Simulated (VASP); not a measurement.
# Re (an interface model): single point with r2SCAN

The system is Re (an interface model).

```
CELL_PARAMETERS angstrom
2.76148 0.00000 0.00000
-1.38074 2.39151 0.00000
0.00000 0.00000 8.90253
ATOMIC_POSITIONS crystal
Re 0.00000 0.00000 0.00000
Re 0.33333 0.66667 0.25000
Re 0.66667 0.33333 0.50000
Re 0.33333 0.66667 0.75000
```

The cell was built by a generator and needn't be a form met in nature.

| Quantity | Value |
| --- | --- |
| Program | VASP 6.6.1 |
| Task | single point |
| Functional | r2SCAN |
| Potentials or basis | VASP PAW PBE potentials, release 64 (Re) |
| Cutoff | 520 eV |
| k mesh | 19 × 19 × 9 |
| Occupations | methfessel-paxton, width 0.1 eV |
| Spin | no spin polarisation |
| Dipole correction | no |
| Further INCAR settings | ALGO = Normal; EDIFF = 1e-06 |

The pressure is -0.3 GPa.

Stress tensor (GPa, compression positive):
```
-0.38  0.00  0.00
 0.00 -0.38  0.00
 0.00  0.00 -0.06
```

Levels at points of the mesh, in eV from the Fermi level:
| k point | band 11 | band 12 | band 13 | band 14 | band 15 | band 16 | band 17 | band 18 |
| --- | --- | --- | --- | --- | --- | --- | --- | --- |
| (0.00, 0.00, 0.00) | -1.70 | -1.29 | -1.29 | -1.19 | -1.19 | 0.45 | 0.68 | 0.69 |

Wall time 5.3 min on 2 MPI ranks on Intel(R) Xeon(R) 6975P-C (Granite Rapids), with other jobs on the host, peak memory 0.31 GiB a rank.

Caveat: the bands computed are all filled at some k points, so no gap is given; the PAW data sets were made with another functional, which shifts forces and pressure a little. Spin-orbit coupling is left out, which matters for the levels of Re.
